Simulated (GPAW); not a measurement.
Runs of GPAW 26.7.0 on TiSi2. It takes space group P6/mmm (No. 191, hexagonal). The conventional cell has a = 4.375 Å, b = 4.375 Å, c = 2.561 Å, α = 90.00°, β = 90.00°, γ = 120.00°. Ti (site symmetry 6/mmm) has 2 Ti at 2.56 Å and 12 Si at 2.83 Å as nearest neighbours. Si (site symmetry -6m2) has 5 Si at 2.53 to 2.56 Å and 6 Ti at 2.83 Å as nearest neighbours. The cell was built by a generator and needn't be a form met in nature.

| level | gap on the mesh (eV) | pressure (GPa) | relaxed volume (Å³/atom) |
| --- | --- | --- | --- |
| PBE+D3(BJ) | none | -0.1 | 13.53 |
| PBE+D3 | none | -0.1 | 13.70 |
| PBE+D3M(BJ) | none | 0.0 | (b) |
| PBE+D3(BJ)+ATM | none | -0.1 | (a) |
| PBE+D3(op) | none | -0.1 | 13.74 |

Alike in all rows: task relaxation of cell and atoms; potentials or basis GPAW PAW data sets (gpaw-data 1.2.1), pw; no spin polarisation; cell relaxed; k mesh 6 × 6 × 9; cutoff (eV) 600; smearing fermi-dirac 0.05 eV.

Q: Estimate the missing entries.

A: (a) 13.63; (b) 12.63.

Caveats: the real-space grid changes only in steps as the cell moves; pairwise dispersion overbinds metals, which lowers pressure and volume.

A gap of «none» marks a metal or a gap under the smearing width.

Cost: 5 timed runs behind this (inputs of 3 atoms) took 76 s to 2.1 min of wall time each (median 1.8 min), on one thread of Intel Xeon Platinum 8488C (Sapphire Rapids). Among them: PBE+D3 cell relaxation, 88 s; PBE+D3(BJ) cell relaxation, 1.8 min. The times give a sense of scale, and aren't a controlled comparison. The hosts were shared with other jobs, which can slow a run.
